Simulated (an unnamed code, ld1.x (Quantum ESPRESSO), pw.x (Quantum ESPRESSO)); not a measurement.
## Ru: does the TM potential hold in the solid?

Ru, norm-conserving Troullier–Martins (Kleinman–Bylander form), made with ld1.x (Quantum ESPRESSO) 7.5 (PBE, scalar-relativistic). Core [Kr], reference 4d7 5s0.5 5p0 (charge +0.5). Waves: 5p (bound, empty): rc 2.80 bohr; 4d (bound): rc 1.60 bohr; 5s (bound): rc 2.90 bohr. Local part: the s channel. Core correction: a·sin(br)/r model core inside 1.10 bohr.

Crystal test: sc Ru in pw.x 7.5, no spin, 13³ k-points, Fermi–Dirac smearing 0.01 Ry, cutoffs 85/340 Ry. The lattice is a test structure that the element need not adopt, and mesh and smearing are coarse.

pw.x input:

```
&control
  calculation='scf', prefix='x', pseudo_dir='./', outdir='./tmp', tstress=.true., disk_io='none'
/
&system
  ibrav=0, nat=1, ntyp=1, ecutwfc=85, ecutrho=340, nbnd=11,
  occupations='smearing', smearing='fd', degauss=0.01
/
&electrons
  conv_thr=1e-09, mixing_beta=0.4, electron_maxstep=70
/
ATOMIC_SPECIES
Ru 1.0 Ru.UPF
CELL_PARAMETERS angstrom
  2.51284060 0.00000000 0.00000000
  0.00000000 2.51284060 0.00000000
  0.00000000 0.00000000 2.51284060
ATOMIC_POSITIONS crystal
Ru 0.0000 0.0000 0.0000
K_POINTS automatic
13 13 13 0 0 0
```

```bash
pw.x < Ru.scf.in > Ru.scf.out
```

**Question.** How does the run end?

**Answer.** It converges; the pressure is 12.14 GPa against 0.13 GPa from all-electron LAPW. The largest radius (2.90 bohr) exceeds half the bond length (2.37 bohr), so the spheres overlap, which is one possible source of error among others. This is a poor potential for the solid. The log shows:

```
     number of electrons       =         8.00
     number of Kohn-Sham states=           11
     kinetic-energy cutoff     =      85.0000  Ry
     charge density cutoff     =     340.0000  Ry
     scf convergence threshold =      1.0E-09
     Exchange-correlation= PBE
     number of k points=    84  Fermi-Dirac smearing, width (Ry)=  0.0100
     iteration #  1     ecut=    85.00 Ry     beta= 0.40
     total energy              =     -47.92936369 Ry
     estimated scf accuracy    <       0.39162758 Ry
     iteration #  2     ecut=    85.00 Ry     beta= 0.40
     total energy              =     -47.97626363 Ry
     estimated scf accuracy    <       0.01024173 Ry
     iteration #  3     ecut=    85.00 Ry     beta= 0.40
     total energy              =     -47.97857222 Ry
     estimated scf accuracy    <       0.00007220 Ry
     iteration #  4     ecut=    85.00 Ry     beta= 0.40
     total energy              =     -47.97858748 Ry
     estimated scf accuracy    <       0.00002210 Ry
     iteration #  5     ecut=    85.00 Ry     beta= 0.40
     total energy              =     -47.97859056 Ry
     estimated scf accuracy    <       0.00000002 Ry
     iteration #  6     ecut=    85.00 Ry     beta= 0.40
     total energy              =     -47.97859058 Ry
     estimated scf accuracy    <          3.4E-09 Ry
     iteration #  7     ecut=    85.00 Ry     beta= 0.40
     the Fermi energy is    13.8982 ev
!    total energy              =     -47.97859058 Ry
     estimated scf accuracy    <          1.1E-10 Ry
     smearing contrib. (-TS)   =      -0.00665620 Ry
     The total energy is F=E-TS. E is the sum of the following terms:
     one-electron contribution =      11.16714917 Ry
     hartree contribution      =       3.19995813 Ry
     xc contribution           =     -24.09876386 Ry
     ewald contribution        =     -38.24027782 Ry
     convergence has been achieved in   7 iterations
          total   stress  (Ry/bohr**3)                   (kbar)     P=      121.41
     Message from routine punch:
     Nothing written, as per user request (disk_io='none')
```

Cost: one of the runs behind this took 2.3 s of wall time on one thread of Arm Neoverse V1. The host was shared with other jobs, which can slow a run.
